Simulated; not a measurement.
Theory: DFT PBE, scalar-relativistic, plane waves, PAW. Settings: cutoff 420 eV, Γ-centred meshes spaced at most about 0.3 Å⁻¹, and about 0.25 Å⁻¹ or finer for metals (2π included), Gaussian smearing. No spin polarisation.

All energies are static (0 K, no zero-point motion).

Two forms of MoH₃ were relaxed alike.

1.

```yaml
crystal:
  lattice:
    - [0.00000, 2.25851, 2.25851]
    - [2.25851, 0.00000, 2.25851]
    - [2.25851, 2.25851, 0.00000]
  atoms:
    - { symbol: H, position: [0.25000, 0.25000, 0.25000] }
    - { symbol: H, position: [0.75000, 0.75000, 0.75000] }
    - { symbol: H, position: [0.50000, 0.50000, 0.50000] }
    - { symbol: Mo, position: [0.00000, 0.00000, 0.00000] }
```

2.

```yaml
crystal:
  lattice:
    - [-1.59050, 1.59050, 5.66119]
    - [1.59050, -1.59050, 5.66119]
    - [1.59050, 1.59050, -5.66119]
  atoms:
    - { symbol: H, position: [0.83702, 0.83702, 0.00000] }
    - { symbol: H, position: [0.65325, 0.65325, 0.00000] }
    - { symbol: H, position: [0.34675, 0.34675, 0.00000] }
    - { symbol: H, position: [0.16298, 0.16298, 0.00000] }
    - { symbol: H, position: [0.25000, 0.75000, 0.50000] }
    - { symbol: H, position: [0.00000, 0.00000, 0.00000] }
    - { symbol: Mo, position: [0.41685, 0.91685, 0.50000] }
    - { symbol: Mo, position: [0.08315, 0.58315, 0.50000] }
```

Question: Which form is favoured at zero pressure, and by what margin per atom?

Answer: Cell 2 is lower, by 283 meV/atom. Cell 1 has the BiF3 (D0_3) type, space group Fm-3m (No. 225), 5.8 Å³/atom and no gap on its mesh; cell 2 has space group I-4m2 (No. 119), 7.2 Å³/atom and no gap. Counting H atoms around Mo (those within 1.25 times the shortest such distance or 1.15 times the sum of covalent radii; a plus sign parts nearer from farther groups), cell 1 has Mo 8+6 and cell 2 has Mo 7. The lower one is the more open, so pressure narrows the difference. Even the lower one lies +0.13 eV/atom against the reference forms of the elements (uncorrected), a margin that errors in the energy of the gaseous reference can exceed. In cell 1, H on a site of symmetry -43m has 4 H at 1.96 Å, 4 Mo at 1.96 Å and 6 H at 2.26 Å; H on a site of symmetry m-3m is surrounded by 8 H at 1.96 Å and 6 Mo at 2.26 Å; around Mo lie 8 H at 1.96 Å and 6 H at 2.26 Å. In cell 2, around H on a site of symmetry 2mm lie 2 Mo at 1.83 Å, 3 H at 1.85–1.87 Å, 1 H at 2.08 Å and 4 H at 2.25 Å; H on a second site of symmetry 2mm is surrounded by 2 Mo at 1.78 Å, 2 H at 1.93 Å, 1 H at 2.08 Å and 4 H at 2.25 Å; Mo is surrounded by 7 H at 1.78–1.89 Å; 2 more sites not described. Origin: cell 1, invented; cell 2, invented, then shaken at random and relaxed again.

With hydrogen, zero-point motion can shift such differences by 10 meV/atom or more. Cells relaxed within their symmetry can be saddle points.
